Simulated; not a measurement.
## Structures of NiBi₃: which is lowest?

Plane-wave DFT with scalar-relativistic PAW potentials, cutoff 420 eV, Γ-centred meshes chosen by cell and gap, Gaussian smearing with energies taken to zero width. Every cell was relaxed (cell and atoms) in a run of its own, within the symmetry of its start. Functional: PBE.

Relaxed structures (starts from databases or built by putting these elements on another compound's sites):
A. Pm-3m, 4 atoms in the computed cell, a = 4.730 Å; sites (symmetry × multiplicity) Ni m-3m × 1, Bi 4/mm.m × 3; start: built
B. P6_3/mmc, 8 atoms in the computed cell, a = 8.723 Å, c = 3.539 Å; sites (symmetry × multiplicity) Ni -6m2 × 2, Bi mm2 × 6; start: built
C. Fm-3m, 4 atoms in the computed cell, a = 7.502 Å; sites (symmetry × multiplicity) Ni m-3m × 4, Bi -43m × 8 + m-3m × 4; start: built

Rank them by energy. Could pressure change the order?

| structure | group | E − E(lowest) (meV/atom) | V (Å³/atom) | gap on mesh (eV) |
| --- | --- | --- | --- | --- |
| B | P6_3/mmc | 0.0 | 29.14 | 0.00 |
| A | Pm-3m | 310 | 26.46 | 0.00 |
| C | Fm-3m | 336 | 26.39 | 0.00 |

B is lowest, 310 meV/atom under A. A is denser by 2.69 Å³/atom, so pressure favours it: ΔE/ΔV, with ΔE in eV and 1 eV/Å³ = 160.2 GPa, gives about 18 GPa for equal enthalpy if both cells were rigid; at such pressures compression changes ΔV much, so this is a scale only. Other structures may lie lower than all of these, and vibrations aren't counted.

Spin-orbit coupling is left out, which matters for the bands of heavy elements. Spin polarisation was left out, and a magnetic state may lie lower. For Tl, Pb and Bi spin-orbit coupling shifts energies too.

Run times: 3 timed runs behind this (PBE cell relaxation; inputs of 4 to 8 atoms) took 19 s to 7.1 min of wall time each, on one thread of Intel Xeon Platinum 8259CL (Skylake/Cascade Lake) or Intel Xeon Platinum 8581C (Emerald Rapids). Launch command: `dft run input.yaml --threads 1 --pin off --max-ram 2560MiB --backend cpu --events-out ev --progress --plain --runs-dir out`. The hosts were shared, and the program was a development build.
